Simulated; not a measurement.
Is this Cd4SeS3 structure a true minimum?

It was reached by relaxing an invented guess, and it needn't be the stable form of this composition.

All numbers below come from an electronic-structure code, DFT PBE, scalar-relativistic, plane waves, PAW. Plane waves to 420 eV, a k mesh through Γ of 6×6×4 on the computed 8-atom cell and Gaussian smearing (0.02 eV); no spin polarisation.

The cell below (8 atoms, space group P-4m2 (No. 115)) is relaxed within its symmetry.

```yaml
crystal:
  lattice:
    - [4.24184, 0.00000, 0.00000]
    - [0.00000, 4.24184, 0.00000]
    - [0.00000, 0.00000, 11.96146]
  atoms:
    - { symbol: Cd, position: [0.50000, 0.00000, 0.87839] }
    - { symbol: Cd, position: [0.00000, 0.50000, 0.12161] }
    - { symbol: Cd, position: [0.50000, 0.00000, 0.36557] }
    - { symbol: Cd, position: [0.00000, 0.50000, 0.63443] }
    - { symbol: Se, position: [0.00000, 0.00000, 0.50000] }
    - { symbol: S, position: [0.00000, 0.00000, 0.00000] }
    - { symbol: S, position: [0.50000, 0.50000, 0.24344] }
    - { symbol: S, position: [0.50000, 0.50000, 0.75656] }
```

For the test it was strained at random (σ = 1.5 % a component), the atoms were moved at random (σ = 0.05 Å), and all was relaxed again on a coarse 4×4×1 mesh (in the run’s order of axes) with 0.10 eV smearing, with no symmetry imposed.

**Question.** Does it come back?

**Answer.** It returns, within 1 meV/atom of the unmoved cell on that mesh and with the same symmetry when read at 0.1 Å (C222 at 0.01 Å, so small strains and shifts remain). No instability shows in this cell; modes of other wave vectors, which need another repeat, aren't tested.

Wall times with 8 atoms in the input, where recorded: PBE single point, 6.1 s; PBE cell relaxation (2 runs), 57 s to 2.4 min each. They ran on one thread of Intel Xeon Platinum 8259CL (Skylake/Cascade Lake). Launch command: `dft run input.yaml --threads 1 --pin off --max-ram 2560MiB --backend cpu --events-out ev --progress --plain --runs-dir out`. This isn't a like-for-like benchmark. The hosts were shared, and the program was a development build.
